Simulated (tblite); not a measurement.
## AlAs: one setting at a time in tblite

Simulated with tblite 0.8.0. This is a test of settings. The cell was built from a prototype and was relaxed with r2SCAN in plane waves (unnamed code). Not every such cell is a known phase. All runs are without spin polarisation.

Space group F-43m (No. 216), cubic; a = 5.678 Å in the conventional setting, 22.88 Å³ an atom. Al is surrounded by 4 As at 2.46 Å; As is surrounded by 4 Al at 2.46 Å.

The base run uses GFN1-xTB on a cluster of 64 atoms.

```python
import json
from ase import Atoms
from ase.build import make_supercell
from ase.units import Bohr, GPa, Hartree
from tblite.interface import Calculator

atoms = Atoms(['Al', 'As'],
              cell=[[0.0, 2.83892464, 2.83892464], [2.83892464, 0.0, 2.83892464], [2.83892464, 2.83892464, 0.0]],
              scaled_positions=[[0.0, 0.0, 0.0], [0.25, 0.25, 0.25]],
              pbc=True)
cluster = make_supercell(atoms, [[-2, 2, 2], [-2, -2, 2], [2, -2, 2]])
calc = Calculator('GFN1-xTB', cluster.numbers, cluster.positions / Bohr, lattice=cluster.cell[:] / Bohr, periodic=cluster.pbc)
calc.set('temperature', 0.02 / Hartree)
calc.set('max-iter', 150)
res = calc.singlepoint()
levels = res.get('orbital-energies') * Hartree
nv = round(res.get('orbital-occupations').sum() / 2)
cells = len(cluster) // len(atoms)
out = {'energy_per_cell': res.get('energy') * Hartree / cells, 'homo': levels[nv - 1], 'lumo': levels[nv],
       'stress': (-res.get('virial') * Hartree / cluster.get_volume() / GPa).tolist(), 'charges': res.get('charges')[:len(atoms)].tolist(), 'electrons': 2 * nv / cells}
json.dump(out, open('results.json', 'w'))
for key, value in out.items():
    print(key, value)
```

Command: `python run.py`. It took 6.2 s on 1 thread of Arm Neoverse V1 (shared host), peak memory 0.14 GiB.

It converged with a gap of 0.57 eV and a pressure of -3.53 GPa (positive in compression). xTB was fitted to molecules, so gaps, charges and pressures of solids can be far off.

Each further run moved one setting: accuracy (scale of the thresholds); method (Hamiltonian); cluster (size of the cluster in conventional cells). Changes are from the base run, which isn't itself converged in every setting; energies of another Hamiltonian, functional, basis or charge aren't compared, and those at a high electronic temperature are mostly its entropy term.

| setting | how it ended | gap change (eV) | energy change (meV/atom) | pressure change (GPa) | time (s) |
| --- | --- | --- | --- | --- | --- |
| accuracy = 0.01 | converged | 0.00 | 0.0 | 0.00 | 6.6 |
| method = IPEA1-xTB | converged | 1.08 | – | -0.29 | 5.7 |
| accuracy = 10.0 | converged | 0.00 | 0.0 | 0.00 | 5.9 |
| cluster = 1x1x1 (poor on purpose) | converged | -0.57 | 1048.7 | 21.91 | 1.3 |

accuracy = 0.01 changes nothing that matters here. accuracy = 10.0 changes nothing that matters here.

Spin-orbit coupling is left out.
